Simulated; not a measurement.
CsH (rocksalt), relaxed with r2SCAN: 4 runs in a plane-wave code, each a construction of maximally localised Wannier functions. The symmetry is Fm-3m (No. 225, cubic); conventional cell a = 6.379 Å, 32.44 Å³ an atom. Around Cs lie 6 H at 3.19 Å; around H lie 6 Cs at 3.19 Å. (Simulation; spin polarisation is off.)

```xyz
2
Lattice="0.0000 3.1893 3.1893 3.1893 0.0000 3.1893 3.1893 3.1893 0.0000" Properties=species:S:1:pos:R:3 pbc="T T T"
Cs    0.0000    0.0000    0.0000
H     3.1893    3.1893    3.1893
```

Windows count from the top of the filled bands; a dash means that no such window was set (without an outer window there is no disentanglement). Rows marked drawn have settings drawn at random (some not listed).

```
functional  SCF mesh  trial orbitals  functions   mesh  window (eV)  frozen (eV)  settings  Ω total (Å²)  Ω invariant (Å²)  largest spread (Å²)  least projectability  interpolation miss of the model's filled bands (eV, to the nearest computed level)
       PBE     6×6×6             H s          1  4×4×4            –            –     drawn          2.30              2.30                 2.30                  0.92                                                                               0.020
       PBE     6×6×6             H s          1  6×6×6            –            –    chosen          2.47              2.47                 2.47                  0.92                                                                               0.004
    r2SCAN     6×6×6             H s          1  4×4×4            –            –    chosen          2.20              2.20                 2.20                  0.93                                                                               0.015
     HSE06     4×4×4             H s          1  4×4×4            –            –    chosen          2.22              2.22                 2.22                  0.93                                                                                   –
```

A dash in the last column means that the miss wasn't evaluated.

The runs are scalar-relativistic, without spin-orbit coupling.

Cost: 4 timed runs behind this (inputs of 2 atoms) needed 0.79 to 19 s of wall time each, on 4 threads of Arm Neoverse V1. Launch command: `dft run input.yaml --threads 4 --pin off --max-ram 3686MiB --backend cpu --events-out ev --progress --plain --runs-dir out`. The hosts were shared, so the times are rough. The program was a development build.
